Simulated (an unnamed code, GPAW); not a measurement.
# ethane-1,2-dithiol between two Cu chains: relaxation, then transmission at several levels

Wanted: T(E) of ethane-1,2-dithiol between two Cu chains at a relaxed geometry in two programs, beside the unrelaxed structure.

Method: unnamed-code plane waves; relaxation of the junction with the lead ends held, in the first sound run; inputs show where later runs differ, in GPAW 26.7.0 and the unnamed code.

### Step 1. The structure

The cell holds 20 atoms: 12 Cu, 2 S, 4 H and 2 C. Its edges and angles: a = 9.345 Å, b = 9.000 Å, c = 32.364 Å, α = 90.0°, β = 90.0°, γ = 90.0°. Regions: left lead, 6 atoms (6 Cu); channel, 8 atoms (2 S, 4 H and 2 C); right lead, 6 atoms (6 Cu). Vacuum lies along a and b. The structure is stacked along c, and the current runs across the ab planes.

### Step 2. Relaxing the atoms

Transmission follows bond lengths closely, so the atoms between the held lead ends are relaxed first, from a slightly shaken start that lets symmetry break.

Contents of input.yaml:

```yaml
crystal:
  lattice:
    - [9.3450254003, 0.0, 0.0]
    - [0.0, 9.0, 0.0]
    - [0.0, 0.0, 32.3637662188]
  atoms:
    - { symbol: Cu, position: [0.5, 0.5, 0.0355335653] }
    - { symbol: Cu, position: [0.5, 0.5, 0.1066006959] }
    - { symbol: Cu, position: [0.5, 0.5, 0.1776678265] }
    - { symbol: Cu, position: [0.5, 0.5, 0.248734957] }
    - { symbol: Cu, position: [0.4988453693, 0.5040122503, 0.3210969321] }
    - { symbol: Cu, position: [0.5010184111, 0.5013804473, 0.3904154239] }
    - { symbol: S, position: [0.3748018201, 0.4058101429, 0.4465577756] }
    - { symbol: H, position: [0.6552041589, 0.5154099353, 0.4822796159] }
    - { symbol: H, position: [0.4054920538, 0.6297485706, 0.4852004049] }
    - { symbol: C, position: [0.4204364846, 0.517510598, 0.4934310421] }
    - { symbol: C, position: [0.5753952364, 0.4836880633, 0.5052629484] }
    - { symbol: H, position: [0.5964039107, 0.3625697479, 0.5137247573] }
    - { symbol: H, position: [0.3546388708, 0.4758972435, 0.5165350612] }
    - { symbol: S, position: [0.6199402886, 0.5915765005, 0.5509270015] }
    - { symbol: Cu, position: [0.4992446907, 0.4999052411, 0.6092888495] }
    - { symbol: Cu, position: [0.4923326908, 0.5021547854, 0.6816781495] }
    - { symbol: Cu, position: [0.5, 0.5, 0.751265043] }
    - { symbol: Cu, position: [0.5, 0.5, 0.8223321735] }
    - { symbol: Cu, position: [0.5, 0.5, 0.8933993041] }
    - { symbol: Cu, position: [0.5, 0.5, 0.9644664347] }
kpoints:
  mp_grid: { grid: [1, 1, 3] }
hamiltonian:
  xc: pbe
scf:
  occupations: { method: fermi_dirac, width: 0.1 }
relax:
  f_tol: 0.03
  max_steps: 80
  constraints: [{ sites: [0, 1, 2, 3, 16, 17, 18, 19] }]
```

Started as:

```sh
$ dft run input.yaml --threads 4 --pin off --max-ram 8192MiB --backend cpu --events-out ev --progress --plain --runs-dir out
```

Numbers of over 12 decimals in the logs are rounded to 6 here.

Log:

```text
Engine: dft, x86_64-unknown-linux-gnu
Pseudopotentials: kind: paw
Pseudopotential: Cu, paw, valence charge 19, recommended cutoff 420 eV (normal), Cu.paw
Pseudopotential: S, paw, valence charge 6, recommended cutoff 420 eV (normal), S.paw
Pseudopotential: H, paw, valence charge 1, recommended cutoff 420 eV (normal), H.paw
Pseudopotential: C, paw, valence charge 4, recommended cutoff 420 eV (normal), C.paw
Functional definition: PBE
  parameter kappa = 0.804
  parameter beta = 0.066725
  exchange = pbe_x(kappa = kappa, mu = beta*pi^2/3)
  correlation = pbe_c(beta = beta)
Crystal: 20 atoms, lattice volume = 2721.962 Å³
Basis set: ecut = 420 eV, 53185 PW (Γ), exchange–correlation on 128×128×450 points (8 copies of the dense FFT grid, shifted against one another)
Bands: 152, of which v1, the nominal top of the filled ones, is band 126 counted from 1 (125 counted from 0)
Symmetry: 1 space group operations
Space group: P1 (ITA 1), of the structure as read, at distance tolerance 1.4e-4 Å
k-points: 2 of 3 (time reversal used)
Non-local potential: Cu, projectors of the file, l = 0: 3, l = 1: 2, l = 2: 3, l = 3: 1
Non-local potential: S, projectors of the file, l = 0: 2, l = 1: 2, l = 2: 2
Non-local potential: H, projectors of the file, l = 0: 2, l = 1: 1
Non-local potential: C, projectors of the file, l = 0: 2, l = 1: 2, l = 2: 1
PAW form: soft (Blöchl's): semilocal exchange-correlation on the pseudo side does not see the compensation charge
PAW one-centre angular grid: Cu, 590 points (default); XC on 64 Gauss nodes
PAW one-centre angular grid: S, 110 points (default); XC on 64 Gauss nodes
PAW one-centre angular grid: H, 110 points (default); XC on 64 Gauss nodes
PAW one-centre angular grid: C, 110 points (default); XC on 64 Gauss nodes
Initial density: superposition of atomic densities (neutral atoms: chi_scale 0, normalization atom), corrected by the library's trained network
Initial wavefunctions: pseudopotential atomic-orbital guess
Functional: x = pbe(κ = 0.804, μ = 0.219515), c = pbe(β = 0.066725)
SCF iter   1: F=—  HF=-81848.250178 eV  |F-HF|=—  |Δ(HF+E_count)|=         —  Δρ=2.80e-3  dr2=7.73e-1  ethr=1.77e-3  ⟨swp⟩=8.0  Hψ=1319  notcnv=0  defer=19
preconditioner: auto → LDOS  [insulator: Δε(μ)=0.395 eV  Ē_g=5.634 eV  σ=0.100 eV  W_gap=0.64  n_scr=294 (ndim 8)  ℏωp=8.9 eV  f_vac=0.791  D(μ)=18.08/eV (n_scr^D=66)  ε∞_Penn≈3.5  β→1.0]
SCF iter   2: F=—  HF=-81848.211841 eV  |F-HF|=—  |Δ(HF+E_count)|=   3.83e-2  Δρ=1.29e-3  dr2=6.30e-2  ethr=3.07e-4  ⟨swp⟩=2.0  Hψ=520  notcnv=0  defer=28
SCF iter   3: F=—  HF=-81848.244941 eV  |F-HF|=—  |Δ(HF+E_count)|=   3.31e-2  Δρ=2.51e-3  dr2=1.23e-1  ethr=2.50e-5  ⟨swp⟩=3.0  Hψ=554  notcnv=0  defer=28
SCF iter   4: F=—  HF=-81848.226312 eV  |F-HF|=—  |Δ(HF+E_count)|=   1.86e-2  Δρ=5.93e-4  dr2=1.15e-2  ethr=2.50e-5  ⟨swp⟩=2.0  Hψ=504  notcnv=0  defer=28
SCF iter   5: F=—  HF=-81848.228514 eV  |F-HF|=—  |Δ(HF+E_count)|=   2.20e-3  Δρ=7.43e-4  dr2=1.23e-2  ethr=4.56e-6  ⟨swp⟩=2.0  Hψ=458  notcnv=0  defer=28
SCF iter   6: F=—  HF=-81848.229160 eV  |F-HF|=—  |Δ(HF+E_count)|=   6.46e-4  Δρ=3.43e-4  dr2=2.59e-3  ethr=4.56e-6  ⟨swp⟩=2.0  Hψ=394  notcnv=0  defer=28
SCF iter   7: F=—  HF=-81848.229042 eV  |F-HF|=—  |Δ(HF+E_count)|=   1.18e-4  Δρ=1.13e-4  dr2=4.11e-4  ethr=1.03e-6  ⟨swp⟩=2.0  Hψ=420  notcnv=0  defer=28
SCF iter   8: F=—  HF=-81848.229673 eV  |F-HF|=—  |Δ(HF+E_count)|=   6.31e-4  Δρ=1.01e-4  dr2=2.78e-4  ethr=1.63e-7  ⟨swp⟩=2.0  Hψ=418  notcnv=0  defer=28
SCF iter   9: F=—  HF=-81848.229698 eV  |F-HF|=—  |Δ(HF+E_count)|=   2.48e-5  Δρ=4.24e-5  dr2=5.19e-5  ethr=1.10e-7  ⟨swp⟩=2.0  Hψ=380  notcnv=0  defer=28
SCF iter  10: F=-81848.229734 eV  HF=-81848.229732 eV  |F-HF|=2.11e-6  |Δ(HF+E_count)|=   3.41e-5  Δρ=2.24e-5  dr2=2.22e-5  ethr=8.93e-9  ⟨swp⟩=4.0  Hψ=942  notcnv=0
SCF 1 converged in 10 iterations: F = -81848.229734 eV  dr2 = 2.22e-5
  greatest PAW one-centre occupation: 1.000 electrons in one spin orbital (limit 2), on the Cu atom at site 3 (counted from 0), in its partial waves of l = 0
relax step   1: F+E_penalty+E_count = -81848.22973399 eV  Δ(F+E_penalty+E_count) = +0.000e0 eV  max|allowed force component| = 2.383e0 eV/Å  Δτ_max = 0.0000 Å  (10 SCF iters, dr2 threshold 2.25e-5 eV, accepted)
Initial density: handed on by an earlier stage of this run
Initial wavefunctions: those handed on with the density
iter 1 solved again at ethr=1.71e-4 eV; its pass at ethr=3.10e-3 eV (dr2=4.31e-1 eV) is discarded
SCF iter   1: F=—  HF=-81848.820793 eV  |F-HF|=—  |Δ(HF+E_count)|=         —  Δρ=5.00e-3  dr2=4.42e-1  ethr=1.71e-4  ⟨swp⟩=2.0  Hψ=1046  notcnv=0  defer=27
preconditioner: auto → LDOS  [insulator: Δε(μ)=0.407 eV  Ē_g=5.606 eV  σ=0.100 eV  W_gap=0.60  n_scr=294 (ndim 8)  ℏωp=8.9 eV  f_vac=0.793  D(μ)=16.85/eV (n_scr^D=66)  ε∞_Penn≈3.5  β→1.0]
SCF iter   2: F=—  HF=-81848.756714 eV  |F-HF|=—  |Δ(HF+E_count)|=   6.41e-2  Δρ=1.72e-3  dr2=1.07e-1  ethr=1.71e-4  ⟨swp⟩=3.0  Hψ=464  notcnv=0  defer=27
SCF iter   3: F=—  HF=-81848.765687 eV  |F-HF|=—  |Δ(HF+E_count)|=   8.97e-3  Δρ=2.50e-3  dr2=1.32e-1  ethr=4.25e-5  ⟨swp⟩=2.0  Hψ=621  notcnv=0  defer=28
SCF iter   4: F=—  HF=-81848.753230 eV  |F-HF|=—  |Δ(HF+E_count)|=   1.25e-2  Δρ=1.00e-3  dr2=2.73e-2  ethr=4.25e-5  ⟨swp⟩=2.0  Hψ=318  notcnv=0  defer=28
SCF iter   5: F=—  HF=-81848.755089 eV  |F-HF|=—  |Δ(HF+E_count)|=   1.86e-3  Δρ=6.89e-4  dr2=1.04e-2  ethr=1.08e-5  ⟨swp⟩=2.0  Hψ=293  notcnv=0  defer=28
SCF iter   6: F=—  HF=-81848.757194 eV  |F-HF|=—  |Δ(HF+E_count)|=   2.11e-3  Δρ=4.28e-4  dr2=4.87e-3  ethr=4.12e-6  ⟨swp⟩=2.0  Hψ=415  notcnv=0  defer=28
SCF iter   7: F=—  HF=-81848.758961 eV  |F-HF|=—  |Δ(HF+E_count)|=   1.77e-3  Δρ=2.13e-4  dr2=1.60e-3  ethr=1.93e-6  ⟨swp⟩=2.5  Hψ=409  notcnv=0  defer=28
SCF iter   8: F=—  HF=-81848.758804 eV  |F-HF|=—  |Δ(HF+E_count)|=   1.57e-4  Δρ=5.06e-5  dr2=1.41e-4  ethr=6.33e-7  ⟨swp⟩=1.0  Hψ=276  notcnv=0  defer=28
SCF iter   9: F=—  HF=-81848.759015 eV  |F-HF|=—  |Δ(HF+E_count)|=   2.11e-4  Δρ=2.99e-5  dr2=3.42e-5  ethr=5.61e-8  ⟨swp⟩=2.0  Hψ=422  notcnv=0  defer=28
SCF iter  10: F=—  HF=-81848.759142 eV  |F-HF|=—  |Δ(HF+E_count)|=   1.27e-4  Δρ=2.10e-5  dr2=1.31e-5  ethr=1.36e-8  ⟨swp⟩=3.0  Hψ=725  notcnv=0
SCF iter  11: F=-81848.759151 eV  HF=-81848.759151 eV  |F-HF|=4.30e-7  |Δ(HF+E_count)|=   9.71e-6  Δρ=1.13e-5  dr2=5.07e-6  ethr=5.19e-9  ⟨swp⟩=1.0  Hψ=680  notcnv=0
SCF 2 converged in 11 iterations: F = -81848.759151 eV  dr2 = 5.07e-6
[...]
relax step   7: F+E_penalty+E_count = -81849.30406122 eV  Δ(F+E_penalty+E_count) = -7.293e-2 eV  max|allowed force component| = 1.699e-1 eV/Å  Δτ_max = 0.1949 Å  (9 SCF iters, dr2 threshold 3.19e-5 eV, accepted)
relax step   8: F+E_penalty+E_count = -81849.36827808 eV  Δ(F+E_penalty+E_count) = -6.422e-2 eV  max|allowed force component| = 1.977e-1 eV/Å  Δτ_max = 0.1948 Å  (9 SCF iters, dr2 threshold 2.57e-5 eV, accepted)
relax step   9: F+E_penalty+E_count = -81849.42157496 eV  Δ(F+E_penalty+E_count) = -5.330e-2 eV  max|allowed force component| = 1.111e-1 eV/Å  Δτ_max = 0.2000 Å  (7 SCF iters, dr2 threshold 3.48e-5 eV, accepted)
relax step  10: F+E_penalty+E_count = -81849.45338655 eV  Δ(F+E_penalty+E_count) = -3.181e-2 eV  max|allowed force component| = 1.905e-1 eV/Å  Δτ_max = 0.2000 Å  (8 SCF iters, dr2 threshold 3.90e-6 eV, accepted)
relax step  11: F+E_penalty+E_count = -81849.48641219 eV  Δ(F+E_penalty+E_count) = -3.303e-2 eV  max|allowed force component| = 2.110e-1 eV/Å  Δτ_max = 0.1950 Å  (8 SCF iters, dr2 threshold 1.15e-5 eV, accepted)
relax step  12: F+E_penalty+E_count = -81849.50479810 eV  Δ(F+E_penalty+E_count) = -1.839e-2 eV  max|allowed force component| = 3.348e-1 eV/Å  Δτ_max = 0.1943 Å  (8 SCF iters, dr2 threshold 4.45e-5 eV, accepted)
relax step  13: F+E_penalty+E_count = -81849.52581306 eV  Δ(F+E_penalty+E_count) = -2.101e-2 eV  max|allowed force component| = 3.047e-1 eV/Å  Δτ_max = 0.1408 Å  (6 SCF iters, dr2 threshold 1.00e-4 eV, accepted)
relax step  14: F+E_penalty+E_count = -81849.54572372 eV  Δ(F+E_penalty+E_count) = -1.991e-2 eV  max|allowed force component| = 2.788e-1 eV/Å  Δτ_max = 0.1513 Å  (7 SCF iters, dr2 threshold 7.69e-5 eV, accepted)
relax step  15: F+E_penalty+E_count = -81849.55453861 eV  Δ(F+E_penalty+E_count) = -8.815e-3 eV  max|allowed force component| = 2.137e-1 eV/Å  Δτ_max = 0.1223 Å  (7 SCF iters, dr2 threshold 6.44e-5 eV, accepted)
relax step  16: F+E_penalty+E_count = -81849.55794861 eV  Δ(F+E_penalty+E_count) = -3.410e-3 eV  max|allowed force component| = 1.342e-1 eV/Å  Δτ_max = 0.0566 Å  (6 SCF iters, dr2 threshold 2.68e-5 eV, accepted)
relax step  17: F+E_penalty+E_count = -81849.55954651 eV  Δ(F+E_penalty+E_count) = -1.598e-3 eV  max|allowed force component| = 2.712e-2 eV/Å  Δτ_max = 0.0669 Å  (7 SCF iters, dr2 threshold 7.10e-6 eV, accepted)
relax step  18: F+E_penalty+E_count = -81849.55955018 eV  Δ(F+E_penalty+E_count) = -3.671e-6 eV  max|allowed force component| = 2.718e-2 eV/Å  Δτ_max = 0.0000 Å  (6 SCF iters, accepted)
SCF iter   1: F=—  HF=-81849.561761 eV  |F-HF|=—  |Δ(HF+E_count)|=         —  Δρ=6.51e-4  dr2=5.73e-3  ethr=2.39e-5  ⟨swp⟩=3.5  Hψ=601  notcnv=0  defer=26
preconditioner: auto → LDOS  [metal: Δε(μ)=0.487 eV  Ē_g=5.630 eV  σ=0.100 eV  W_gap=0.50  n_scr=294 (ndim 8)  ℏωp=8.9 eV  f_vac=0.794  D(μ)=14.75/eV (n_scr^D=50)  β→1.0]
SCF iter   2: F=—  HF=-81849.560473 eV  |F-HF|=—  |Δ(HF+E_count)|=   1.29e-3  Δρ=2.49e-4  dr2=2.45e-3  ethr=2.27e-6  ⟨swp⟩=2.0  Hψ=580  notcnv=0  defer=26
SCF iter   3: F=—  HF=-81849.559900 eV  |F-HF|=—  |Δ(HF+E_count)|=   5.73e-4  Δρ=1.79e-4  dr2=5.98e-4  ethr=9.73e-7  ⟨swp⟩=2.0  Hψ=494  notcnv=0  defer=26
SCF iter   4: F=—  HF=-81849.559799 eV  |F-HF|=—  |Δ(HF+E_count)|=   1.01e-4  Δρ=7.03e-5  dr2=9.34e-5  ethr=2.37e-7  ⟨swp⟩=2.0  Hψ=528  notcnv=0  defer=26
SCF iter   5: F=—  HF=-81849.559840 eV  |F-HF|=—  |Δ(HF+E_count)|=   4.13e-5  Δρ=1.34e-5  dr2=6.71e-6  ethr=3.71e-8  ⟨swp⟩=2.0  Hψ=412  notcnv=0  defer=26
SCF iter   6: F=—  HF=-81849.559851 eV  |F-HF|=—  |Δ(HF+E_count)|=   1.11e-5  Δρ=1.30e-5  dr2=4.16e-6  ethr=2.66e-9  ⟨swp⟩=2.0  Hψ=426  notcnv=0  defer=26
SCF iter   7: F=—  HF=-81849.559854 eV  |F-HF|=—  |Δ(HF+E_count)|=   2.30e-6  Δρ=7.51e-6  dr2=1.92e-6  ethr=1.65e-9  ⟨swp⟩=2.0  Hψ=417  notcnv=0  defer=26
SCF iter   8: F=—  HF=-81849.559855 eV  |F-HF|=—  |Δ(HF+E_count)|=   1.37e-6  Δρ=4.60e-6  dr2=6.56e-7  ethr=7.61e-10  ⟨swp⟩=1.0  Hψ=278  notcnv=0  defer=26
SCF iter   9: F=—  HF=-81849.559855 eV  |F-HF|=—  |Δ(HF+E_count)|=   3.51e-7  Δρ=2.77e-6  dr2=1.82e-7  ethr=2.60e-10  ⟨swp⟩=2.0  Hψ=420  notcnv=0  defer=26
SCF iter  10: F=-81849.559855 eV  HF=-81849.559855 eV  |F-HF|=2.60e-8  |Δ(HF+E_count)|=   5.25e-8  Δρ=1.32e-6  dr2=4.91e-8  ethr=3.97e-11  ⟨swp⟩=4.0  Hψ=972  notcnv=0
SCF 19 converged in 10 iterations: F = -81849.559855 eV  dr2 = 4.91e-8
relax step  19: F+E_penalty+E_count = -81849.55985531 eV  Δ(F+E_penalty+E_count) = -3.051e-4 eV  max|allowed force component| = 2.562e-2 eV/Å  Δτ_max = 0.0314 Å  (10 SCF iters, accepted)
SCF converged after 10 iterations
Free energy (F): -81849.559855 eV
Harris-Foulkes:  -81849.559855 eV  (|F-HF|=2.60e-8)
Internal energy: -81849.020510 eV  (E = F + TS)
E sigma→0 (E₀):  -81849.290183 eV
Entropy (-TS):   -0.539345 eV (-26.967 meV/atom)
Fermi energy:    -3.781517 eV
--- Per-component energies (eV) ---
  E_band       = -8831.344548
  E_kinetic    = 4043.498478
  E_local      = -124843.948708  (includes V_loc(G=0)·N_el)
  E_nonlocal   = 4909.738059
  E_hartree    = 57184.573923
  E_xc         = -1357.222180
  E_vxc        = -1665.730974  (∫ρ·V_xc dr)
  E_paw        = -21461.352891  (= ΣΔE_a)
  E_vpaw       = -5644.041869  (= ΣTr[D̂ρ^β])
  E_aug_tail   = -0.002087  (compensation charges beyond the density's cutoff)
  E_ewald      = -324.305104
  E_smearing   = -0.539345  (= −TS)
  E_closure    = -0.000000  (closes the sum)
  Σ components = -81849.559855   (vs F -81849.559855, Δ=0.00e0)
--- Forces (eV/Å), atoms counted from 1 ---
  atom   1  Cu     0.01044965     0.00641213     0.03908431
  atom   2  Cu     0.01180088     0.00820954    -0.03366329
  atom   3  Cu    -0.09209282    -0.05657761     0.02981373
  atom   4  Cu     0.08174692     0.05161641     0.41460288
  atom   5  Cu     0.00825812     0.00212726    -0.00297174
  atom   6  Cu    -0.00743178     0.00218517    -0.00467096
  atom   7  S      0.00702015    -0.01237081    -0.00253013
  atom   8  H      0.00766104     0.00753458     0.00008715
  atom   9  H      0.00802460     0.00683437     0.00149039
  atom  10  C     -0.00688922     0.01598857    -0.02562214
  atom  11  C      0.00724205    -0.01120675     0.01571507
  atom  12  H     -0.00844974    -0.00545390    -0.00117172
  atom  13  H     -0.00862262    -0.00798476    -0.00077320
  atom  14  S      0.00263671    -0.00014727     0.00982258
  atom  15  Cu    -0.00598372     0.00290411     0.00354131
  atom  16  Cu     0.00002079     0.00143557     0.00144871
  atom  17  Cu    -0.08371058    -0.05571683    -0.40925526
  atom  18  Cu     0.09008333     0.05940368    -0.02947839
  atom  19  Cu    -0.01156410    -0.00844722     0.03360565
  atom  20  Cu    -0.01018517    -0.00675415    -0.03906578
  max |Σ_I F_I| component: 1.45e-5 eV/Å
--- Relaxed structure (19 steps of the walk, 19 accepted, 0 SCFs on fresh bases) ---
  F+E_penalty+E_count = -81849.55985531 eV   max|allowed force component| = 2.562e-2 eV/Å
  atoms:
    - { symbol: Cu, position: [0.5, 0.5, 0.0355335653] }
    - { symbol: Cu, position: [0.5, 0.5, 0.106601] }
    - { symbol: Cu, position: [0.5, 0.5, 0.1776678265] }
    - { symbol: Cu, position: [0.5, 0.5, 0.248734957] }
    - { symbol: Cu, position: [0.405575, 0.435875, 0.313297] }
    - { symbol: Cu, position: [0.516459, 0.486084, 0.376852] }
    - { symbol: S, position: [0.558299, 0.414864, 0.438292] }
    - { symbol: H, position: [0.636023, 0.467652, 0.524979] }
    - { symbol: H, position: [0.517332, 0.647107, 0.475725] }
    - { symbol: C, position: [0.478110, 0.532807, 0.478888] }
    - { symbol: C, position: [0.519293, 0.468486, 0.521216] }
    - { symbol: H, position: [0.480216, 0.354120, 0.524360] }
    - { symbol: H, position: [0.361371, 0.533809, 0.475151] }
    - { symbol: S, position: [0.438758, 0.586261, 0.561792] }
    - { symbol: Cu, position: [0.482698, 0.514840, 0.623105] }
    - { symbol: Cu, position: [0.592212, 0.566995, 0.686706] }
    - { symbol: Cu, position: [0.5, 0.5, 0.751265043] }
    - { symbol: Cu, position: [0.5, 0.5, 0.8223321735] }
    - { symbol: Cu, position: [0.5, 0.5, 0.893399] }
    - { symbol: Cu, position: [0.5, 0.5, 0.9644664347] }
```

The job ended after 7 min (4 threads of AMD EPYC 7R43, shared host; peak memory 3.6 GiB).

The steps of the relaxation:

| step | energy less that of the first step (eV) | largest force component (eV/Å) |
| --- | --- | --- |
| 1 | 0.0000 | 2.3826 |
| 2 | -0.5294 | 0.9847 |
| 3 | -0.7320 | 0.4879 |
| 4 | -0.8639 | 0.1708 |
| 5 | -0.9377 | 0.1816 |
| 6 | -1.0014 | 0.1801 |
| 7 | -1.0743 | 0.1699 |
| 8 | -1.1385 | 0.1977 |
| 9 | -1.1918 | 0.1111 |
| 10 | -1.2237 | 0.1905 |
| 11 | -1.2567 | 0.2110 |
| 12 | -1.2751 | 0.3348 |
| 13 | -1.2961 | 0.3047 |
| 14 | -1.3160 | 0.2788 |
| 15 | -1.3248 | 0.2137 |
| 16 | -1.3282 | 0.1342 |
| 17 | -1.3298 | 0.0271 |
| 18 | -1.3298 | 0.0272 |
| 19 | -1.3301 | 0.0256 |

The atoms that moved most (Å):

| atom | dx | dy | dz | length |
| --- | --- | --- | --- | --- |
| S7 | 1.715 | 0.081 | -0.268 | 1.737 |
| S14 | -1.693 | -0.048 | 0.352 | 1.730 |
| H8 | -0.179 | -0.430 | 1.382 | 1.458 |
| H13 | 0.063 | 0.521 | -1.339 | 1.439 |
| H12 | -1.086 | -0.076 | 0.344 | 1.142 |
| Cu16 | 0.933 | 0.584 | 0.163 | 1.113 |
| H9 | 1.045 | 0.156 | -0.307 | 1.100 |
| Cu5 | -0.872 | -0.613 | -0.252 | 1.095 |

Numbers from this step:

- free energy: -81849.5599 eV
- smearing term TS: 0.5393 eV
- symmetry operations: 1

The relaxation lowered the energy of the cell by 1.33 eV.

(Continued in part 2 of 4.)

[Logs are printed without paths, hosts, clocks, repeated set-up lines and the standing remarks that a program may print on its own settings, such as how far it seeks lower states.]

[Hosts, paths, dates, database ids (printed as entryN), source tags and the programs' standing remarks are cut or masked in the printed files.]
